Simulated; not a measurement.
Here is an unrelaxed guess for Sr₂Hg.

```
CELL_PARAMETERS angstrom
0.00000 3.77530 3.77530
3.77530 0.00000 3.77530
3.77530 3.77530 0.00000
ATOMIC_POSITIONS crystal
Sr 0.25000 0.25000 0.25000
Sr 0.75000 0.75000 0.75000
Hg 0.50000 0.50000 0.50000
```

The calculation used an electronic-structure code, DFT PBE, scalar-relativistic, plane waves, PAW. Cutoff 420 eV; k points 4×4×4 on the computed 3-atom cell (Γ-centred); Gaussian smearing, width 0.10 eV; no spin polarisation.

Energies over the elements count from the elements' standard structures at the same level, with no fitted energy shifts. The references include crystalline Hg.

Task: What does a single point on this coarse mesh give?

Result: The pressure is 4.6 GPa (it wants to expand), the largest force is 0.00 eV/Å (symmetry fixes the atoms), and the energy is −0.23 eV/atom against the elements. The shortest distance is 3.27 Å.

Task: Is it a good guess?

Result: A fair one: relaxing gains under 0.1 eV/atom (the start's value is from the coarse mesh, so the gain is rough) in 7 ionic steps and ends at −0.28 eV/atom on the finer mesh. The symmetry stays Fm-3m (No. 225). The end has the fluorite type. The volume per atom grows by 17.5 %, from 35.9 to 42.1 Å³. The shortest distance goes from 3.27 Å (Sr–Hg) to 3.45 Å (Sr–Hg). Conventional cell: a = 7.967 Å. Sr is surrounded by 4 Hg at 3.45 Å and 6 Sr at 3.98 Å; Hg is surrounded by 8 Sr at 3.45 Å.

The last run used a 10×10×10 mesh for its 3-atom cell and Gaussian smearing of 0.10 eV. Spin–orbit coupling, which can matter for Hg, is left out. The cell is a metal run without spin; a magnetic state may lie lower. The relaxation can't lower the symmetry of the start, and the grade says only how near the guess is to its own end. A structure relaxed within its symmetry needn't be a true minimum.

Wall time of the runs with 3 atoms in the input, where recorded: PBE single point, 1.2 s; PBE cell relaxation (2 runs), 5 to 18 s each. They ran on one thread of Arm Neoverse V2. Launch command: `dft run input.yaml --threads 1 --pin off --max-ram 2048MiB --backend cpu --events-out ev --progress --plain --runs-dir out`. The times give a sense of scale, and aren't a controlled comparison. The hosts were shared, so the times are rough. The program was a development build.
